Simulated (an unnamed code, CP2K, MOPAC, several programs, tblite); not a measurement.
Energy against volume for rocksalt RbCl, at fixed shape and fractional coordinates, computed by several methods (PBE and r2SCAN, where shown, with plane waves in the unnamed code); the cell shown is that of r2SCAN. It is cubic, Fm-3m (No. 225); conventional cell a = 6.612 Å, 36.13 Å³ an atom. Around Rb lie 6 Cl at 3.31 Å; around Cl lie 6 Rb at 3.31 Å. The values are computed, spin-unpolarised, and not measurements. Energies count from each curve's lowest point; fits are third-order Birch-Murnaghan.

```cif
data_structure
_symmetry_space_group_name_H-M 'Fm-3m'
_symmetry_Int_Tables_number 225
_cell_length_a 6.6116
_cell_length_b 6.6116
_cell_length_c 6.6116
_cell_angle_alpha 90.000
_cell_angle_beta 90.000
_cell_angle_gamma 90.000
_cell_volume 289.02
loop_
_atom_site_label
_atom_site_type_symbol
_atom_site_symmetry_multiplicity
_atom_site_Wyckoff_symbol
_atom_site_fract_x
_atom_site_fract_y
_atom_site_fract_z
_atom_site_occupancy
Rb1 Rb 4 a 0.00000 0.00000 0.00000 1
Cl1 Cl 4 b 0.50000 0.00000 0.00000 1
```

Q: PBE, on the shape of its own relaxed cell, gives

| V (Å³/atom) | E (meV/atom) |
| --- | --- |
| 35.281 | 7.06 |
| 36.407 | 1.72 |
| 37.533 | 0.00 |
| 38.659 | 1.29 |
| 39.785 | 5.11 |

What equilibrium volume and bulk modulus follow?

A: V₀ = 37.58 Å³ an atom and B₀ = 14 GPa.

GFN2-xTB (tblite), on the shape of the cell shown, as a cluster of 64 atoms at the zone centre:

| V (Å³/atom) | E (meV/atom) |
| --- | --- |
| 31.792 | 137.35 |
| 33.960 | 89.02 |
| 36.127 | 50.91 |
| 38.295 | 21.73 |
| 40.463 | 0.00 |

The lowest point is an end point, so the minimum isn't bracketed.

PM7 (MOPAC), on the shape of the cell shown, as a cluster of 64 atoms at the zone centre:

| V (Å³/atom) | E (meV/atom) |
| --- | --- |
| 31.792 | 472.47 |
| 33.960 | 290.27 |
| 36.127 | 159.69 |
| 38.295 | 60.93 |
| 40.463 | 0.00 |

This method gives a far smaller gap than DFT in a full basis, or none.
The lowest point is an end point, so the minimum isn't bracketed.

Q: PBE/DZVP (CP2K), on the shape of the cell shown, gives

| V (Å³/atom) | E (meV/atom) |
| --- | --- |
| 31.792 | 63.56 |
| 33.960 | 23.49 |
| 36.127 | 4.32 |
| 38.295 | 0.00 |
| 40.463 | 6.28 |

What equilibrium volume and bulk modulus follow?

A: V₀ = 37.98 Å³ an atom and B₀ = 14 GPa.

PBE/SZV (CP2K), on the shape of the cell shown:
```
V (Å³/atom)  E (meV/atom)
     31.792         91.98
     33.960         36.49
     36.127          8.50
     38.295          0.00
     40.463          5.43
```
V₀ = 38.41 Å³ an atom and B₀ = 18 GPa.

Wall time of the runs, where recorded: PBE single point in the unnamed code (5 runs, 2 atoms), 0.56 to 0.64 s each on 2 threads. They ran on Arm Neoverse V2. The times give a sense of scale. The hosts were shared, and the unnamed code was a development build.
